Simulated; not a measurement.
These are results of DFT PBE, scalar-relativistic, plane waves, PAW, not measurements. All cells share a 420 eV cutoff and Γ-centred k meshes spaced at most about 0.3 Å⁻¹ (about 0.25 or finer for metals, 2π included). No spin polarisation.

Each guess is relaxed in cell and atoms at zero pressure, on a coarse mesh first where it starts far from rest and then on a converged one. The steps can't lower the symmetry of the start, but it can rise. Energies are static (0 K, no zero-point motion).

Two unrelaxed guesses for Al₂BC₃:

Guess 1.

```
CELL_PARAMETERS angstrom
3.72736 0.00000 0.00000
-1.86368 3.22799 0.00000
0.00000 0.00000 6.32074
ATOMIC_POSITIONS crystal
Al 0.33333 0.66667 0.80057
Al 0.66667 0.33333 0.19943
B 0.00000 0.00000 0.50000
C 0.33333 0.66667 0.14550
C 0.66667 0.33333 0.85450
C 0.00000 0.00000 0.00000
```

Guess 2.

```
CELL_PARAMETERS angstrom
4.77721 0.00000 0.00000
-2.38860 4.13718 0.00000
0.00000 0.00000 3.92275
ATOMIC_POSITIONS crystal
Al 0.33333 0.66667 0.00000
Al 0.66667 0.33333 0.00000
B 0.00000 0.00000 0.00000
C 0.50000 0.00000 0.50000
C 0.00000 0.50000 0.50000
C 0.50000 0.50000 0.50000
```

**Question.** Which guess leads to the lower structure, and by how much?

**Answer.** Guess 1 ends lower, by 0.94 eV/atom. Guess 1: P-3m1 at 12.7 Å³/atom → P-3m1 at 8.4 Å³/atom; Guess 2: P6/mmm at 12.9 Å³/atom → P6/mmm at 10.2 Å³/atom. The shortest distance is 1.88 Å (B–C) in the end of guess 1 and 2.08 Å (Al–C) in the end of guess 2. End of guess 1. Conventional cell: a = 2.881 Å, c = 6.976 Å. Al has 3 C at 2.03 Å and 3 C at 2.21 Å; B has 6 C at 1.88 Å; around C on a site of symmetry 3m lie 3 B at 1.88 Å, 3 Al at 2.21 Å and 3 C at 2.42 Å; 1 more site not described. End of guess 2. Conventional cell: a = 4.729 Å, c = 3.149 Å. Al is surrounded by 6 C at 2.08 Å, 3 Al at 2.73 Å and 3 B at 2.73 Å; B has 6 Al at 2.73 Å and 12 C at 2.84 Å; C has 4 Al at 2.08 Å, 4 C at 2.36 Å and 4 B at 2.84 Å.

Ends held by symmetry can be saddle points. Neither end is the lowest form computed: that has space group P-6m2 (No. 187) and lies 0.57 eV/atom below the better end. Even the lowest of the cells shown lies +0.90 eV/atom against the elements. In P-3m1, P6/mmm an odd number of electrons in the primitive cell allows no gap without spin; a larger cell or a magnetic state could open one. Some types were kept out of the candidates beforehand, so the set may lack a known form.
